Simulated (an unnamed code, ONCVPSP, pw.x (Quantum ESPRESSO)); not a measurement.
# From atom to crystal: ONCV potential for platinum

ONCVPSP 4.0.1.1 (patched build) input, shortened (lines: element, Z, core and valence counts, functional; n l f; lmax; l rc ep ncon nbas qcut; lloc lpopt rc5 dvloc0; l nproj debl; icmod fcfact rcfact), PBE, scalar-relativistic:

```
  Pt 78.00   10    4        4      upf
    1    0    2.00
    2    0    2.00
    2    1    6.00
    3    0    2.00
    3    1    6.00
    3    2   10.00
    4    0    2.00
    4    1    6.00
    4    2   10.00
    4    3   14.00
    5    0    2.00
    5    1    6.00
    5    2    9.00
    6    0    1.00
    2
    0    1.60    0.00    4    8    6.60
    1    1.80    0.00    3    7    8.00
    2    2.15    0.00    4    8    7.10
    4    5    1.15    0.00
    0    2    2.60
    1    2    3.90
    2    2    3.70
    3    2.25    1.05
```

Atomic tests: cutoffs needed: 18 Ha and 23 Ha (the cutoffs (Ha) at which the residual kinetic energy of the hardest occupied pseudo-wave falls to 1 and 0.1 mHa per electron); ghost test: no bound ghost flagged; GHOST(+) flagged for s at 141.0 eV; largest excitation error: -7.2 meV (all-electron minus pseudo) for 5s2 5p6 5d7 6s0, out of 4 test configurations.

Crystal test: bcc Pt in pw.x 7.5, no spin, 15³ k-points, Fermi–Dirac smearing 0.01 Ry, cutoffs 55/220 Ry. The reference is all-electron LAPW (unnamed code) with the same functional, mesh and smearing; V0 and B0 come from Birch–Murnaghan fits to the pressures at five volumes. Errors are pseudo minus all-electron; Δ is the rms difference of the E(V) curves that follow from these fits, minima aligned, over ±6 % about the mean V0. Mesh and smearing are coarse, so the numbers serve the comparison and aren't converged zero-temperature values; the lattice is a test structure that the element need not adopt.

```tsv
V (Å³/atom)	P all-electron (GPa)	P pseudo (GPa)
15.066	13.63	10.91
15.463	6.17	3.73
15.859	-0.19	-2.39
16.255	-5.60	-7.58
16.652	-10.19	-11.99
```

All-electron: a0 = 3.165 Å (V0 = 15.85 Å³/atom), B0 = 235.3 GPa.

Pseudopotential: mean pressure error (GPa): -2.23; a0 (Å): 3.155; a0 error (%): -0.32; B0 error (%): +1.2; Δ (meV/atom): 7.8.

Q: At the middle volume, how do free energy and pressure move when the wave cutoff is lowered (ecutrho kept at four times it)?

A:

```tsv
cutoff (Ry)	shift of F (meV/atom)	shift of P (GPa)
25	+5898.4	-252.83
33	+655.8	-44.08
44	+14.0	-1.37
```

The run at the middle volume (120 k-points, 8 iterations) took about 28 s on one core of a shared host (Neoverse-N1, 64 threads, 124 GiB, load 59).
